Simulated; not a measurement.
The guess for MgAu3 was made by a generator: ordered superstructure of fcc (P4/mmm, No. 123) (sublattice all; occupants of the shared sites, in ratio, Mg: 1, Au: 3). Its size is a rough estimate.

```cif
data_structure
_symmetry_space_group_name_H-M 'P 1'
_symmetry_Int_Tables_number 1
_cell_length_a 2.9508
_cell_length_b 2.9508
_cell_length_c 8.3462
_cell_angle_alpha 90.000
_cell_angle_beta 90.000
_cell_angle_gamma 90.000
_cell_volume 72.67
loop_
_atom_site_label
_atom_site_type_symbol
_atom_site_fract_x
_atom_site_fract_y
_atom_site_fract_z
_atom_site_occupancy
Mg1 Mg 0.00000 0.00000 0.00000 1
Au1 Au 0.50000 0.50000 0.75000 1
Au2 Au 0.00000 0.00000 0.50000 1
Au3 Au 0.50000 0.50000 0.25000 1
```

Level of theory: DFT PBE, scalar-relativistic, plane waves, PAW. Cutoff 420 eV, Gaussian smearing, Γ-centred meshes. Cell and atoms relax first on a coarse mesh and then on a finer one. In between, the cell is made exact in the group found at 0.06 Å. In metals the finer mesh still leaves noise of several meV/atom or more. The steps can't lower the symmetry of their start. No spin polarisation.

A guess keeps its type if space group and coordination stay and the shape of the cell changes little (axis ratios within about 15 %, angles within 6°); the volume may change.

**Question.** Does this structure survive the relaxation?

**Answer.** It doesn't keep its type. The symmetry stays P4/mmm (No. 123). The volume per atom stays near 18.1 Å³. The shortest distance goes from 2.95 Å (Mg–Au, Au–Au and Mg–Mg) to 2.83 Å (Au–Au). The ratio c/a of the conventional cell changes by a factor of 0.57. Counting neighbours within 15 % of an atom's shortest distance, the start has Au 12, Mg 12 and the end Au 10, Mg 10. In detail, at the end around Mg lie 10 Au at 2.88 Å and 4 Mg at 3.55 Å; around Au on a site of symmetry 4mm lie 6 Au at 2.83–2.93 Å, 4 Mg at 2.88 Å and 4 Au at 3.55 Å; around Au on a site of symmetry 4/mmm lie 2 Mg at 2.88 Å, 8 Au at 2.91 Å and 4 Au at 3.55 Å.

Space group P4/mmm (No. 123). a = 3.550 Å, b = 3.550 Å, c = 5.755 Å, α = 90.00°, β = 90.00°, γ = 90.00°
| atom | site | symmetry | x | y | z |
| --- | --- | --- | --- | --- | --- |
| Mg | 1a | 4/mmm | 0.0000 | 0.0000 | 0.0000 |
| Au | 2h | 4mm | 0.5000 | 0.5000 | 0.7544 |
| Au | 1b | 4/mmm | 0.0000 | 0.0000 | 0.5000 |

The last run used a 14×14×8 mesh (in the run's order of axes) for its 4-atom cell and Gaussian smearing of 0.10 eV. These runs have no spin–orbit coupling, which can matter for Au. A structure relaxed within its symmetry needn't be a true minimum.

Wall time of the runs with 4 atoms in the input, where recorded: PBE single point, 2.8 s; PBE cell relaxation (3 runs), 38 s to 2.5 min each. They ran on one thread of Arm Neoverse V1. Launch command: `dft run input.yaml --threads 1 --pin off --max-ram 2048MiB --backend cpu --events-out ev --progress --plain --runs-dir out`. This isn't a like-for-like benchmark. The hosts were shared, so the times are rough. The program was a development build.
